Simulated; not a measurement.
# LaB₆: single run

The input file (plane waves):

```yaml
crystal:
  lattice:
    - [4.113189, 0.0, 0.0]
    - [0.0, 4.113189, 0.0]
    - [0.0, 0.0, 4.113189]
  atoms:
    - { symbol: La, position: [0.0, 0.0, 0.0] }
    - { symbol: B, position: [0.207, 0.5, 0.5] }
    - { symbol: B, position: [0.5, 0.207, 0.5] }
    - { symbol: B, position: [0.793, 0.5, 0.5] }
    - { symbol: B, position: [0.5, 0.793, 0.5] }
    - { symbol: B, position: [0.5, 0.5, 0.207] }
    - { symbol: B, position: [0.5, 0.5, 0.793] }
  symmetry: { tolerance: 0.0003 }
kpoints:
  mp_grid: { grid: [5, 5, 5], shift: [0, 0, 0] }
magnetization:
  spin_polarized: false
scf:
  occupations: { method: fermi_dirac, width: 0.0491 }
  max_iter: 50
hamiltonian:
  pseudopotentials: { kind: paw }
  xc: r2scan
basis:
  ecutwfc: 30
output:
  forces: true
  stress: true
  eigenvalues: true
```

The command:

```bash
dft run input.yaml --threads 1 --pin off --max-ram 2560MiB --backend cpu --events-out ev --progress --plain --runs-dir out
```

Origin of the cell: a known structure type with other elements, at an estimated volume, so it need not be a known compound.

Output (shortened):

```
Warning: basis.ecutwfc = 30 eV is below the records' recommended 500 eV, and the density's cutoff is lower with it unless basis.ecutrho_ratio is high enough to keep the records' density cutof […]
Pseudopotentials: kind: paw
Pseudopotential: La, paw, valence charge 11, recommended cutoff 500 eV (meta_gga), La.paw
Pseudopotential: B, paw, valence charge 3, recommended cutoff 500 eV (meta_gga), B.paw
Functional definition: r2SCAN
  exchange = r2scan_x(k0 = k0, k1 = k1, a1 = a1)
  correlation = r2scan_c
Crystal: 7 atoms, lattice volume = 69.588 Å³
Basis set: ecut = 30 eV, 27 PW (Γ), exchange–correlation on 32×32×32 points (64 copies of the dense FFT grid, shifted against one another)
Bands: 22, of which v1, the nominal top of the filled ones, is band 15 counted from 1 (14 counted from 0)
Symmetry: 48 space group operations
[… 8 lines left out …]
Initial density: superposition of atomic densities (neutral atoms: chi_scale 0, normalization atom), corrected by the library's trained network
Functional: x = r2scan, c = r2scan; τ floored in thin density (d = 2e-4 eV/Å³)
SCF iter   1: F=—  HF=-7079.000614 eV  Δρ=2.31e-1  dr2=5.66e1  dr2_τ=1.24e0
SCF iter   2: F=—  HF=-7060.914548 eV  Δρ=1.50e-1  dr2=2.40e1  dr2_τ=4.71e-2  defer=2
SCF iter   3: F=—  HF=-7047.778759 eV  Δρ=1.06e-2  dr2=1.48e-1  dr2_τ=2.87e-4  defer=2
SCF iter   4: F=—  HF=-7047.714009 eV  Δρ=2.33e-3  dr2=6.69e-3  dr2_τ=3.11e-5  defer=2
SCF iter   5: F=—  HF=-7047.711131 eV  Δρ=4.18e-4  dr2=3.53e-4  dr2_τ=5.23e-7  defer=2
SCF iter   6: F=—  HF=-7047.710910 eV  Δρ=5.80e-5  dr2=4.57e-6  dr2_τ=4.02e-9  defer=2
SCF iter   7: F=—  HF=-7047.710908 eV  Δρ=6.64e-6  dr2=3.70e-8  dr2_τ=5.26e-10
SCF iter   8: F=-7047.710908 eV  HF=-7047.710908 eV  Δρ=6.41e-7  dr2=1.89e-10  dr2_τ=1.09e-12
SCF 1 converged in 8 iterations: F = -7047.710908 eV  dr2 = 1.89e-10
SCF converged after 8 iterations
Free energy (F): -7047.710908 eV
Harris-Foulkes:  -7047.710908 eV  (|F-HF|=1.45e-10)
Internal energy: -7047.690461 eV  (E = F + TS)
E sigma→0 (E₀):  -7047.700685 eV
Entropy (-TS):   -0.020448 eV (-2.921 meV/atom)
[… 21 lines left out …]
  atom   3  B     -0.000000   -28.394411    -0.000000
  atom   4  B     28.394411    -0.000000     0.000000
  atom   5  B      0.000000    28.394411     0.000000
  atom   6  B      0.000000    -0.000000   -28.394411
  atom   7  B      0.000000     0.000000    28.394411
  max |Σ_I F_I| component: 7.14e-15 eV/Å
--- Stress (GPa, compression-positive) ---
     -191.597790      -0.000000      -0.000000
       -0.000000    -191.597790       0.000000
        0.000000       0.000000    -191.597790
  P = ⅓ Tr σ = -191.5978 GPa (-1915.978 kbar)
```

Question: What went wrong?

Answer: It holds a cutoff far too low: `basis.ecutwfc` typed as 30. The calculation finished and met its thresholds. Its numbers aren't properties of the system.

Time: 0.63 s on 1 thread of Arm Neoverse V1 (shared host), peak memory 0.24 GiB, from the program's own first density.
